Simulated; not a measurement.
Equation of state of nickel, hcp

The calculation used an electronic-structure code, DFT, revPBE, plane waves (420 eV) with PAW, scalar-relativistic. (PAW data from PBE, frozen cores regenerated.)

The cell is scaled uniformly from the relaxed one, with fractional coordinates and shape fixed. Energies are extrapolated to zero smearing, pressures are those at the given smearing. Magnetic state: ferromagnetic.

| V (Å³/atom) | E − E₀ (meV/atom) | P (GPa) | sphere moment (μB) |
| --- | --- | --- | --- |
| 9.828 | 113.7 | 31.45 | 0.63 |
| 10.275 | 45.7 | 18.29 | 0.65 |
| 10.721 | 10.2 | 7.96 | 0.68 |
| 11.168 | 0.1 | -0.14 | 0.71 |
| 11.615 | 10.0 | -6.56 | 0.73 |
| 12.061 | 35.9 | -11.64 | 0.75 |
| 12.508 | 74.4 | -15.64 | 0.76 |

(1) Fit a third-order Birch-Murnaghan equation.

## Answers

(1) V₀ = 11.15 Å³/atom, B₀ = 181 GPa, B₀′ = 4.9.

Run times: 7 timed runs behind this (revPBE equation of state; inputs of 2 atoms) needed 7.4 to 11 s of wall time each (median 8.3 s), on 2 threads of Arm Neoverse V1. The hosts were shared, so the times are rough. The program was a development build.
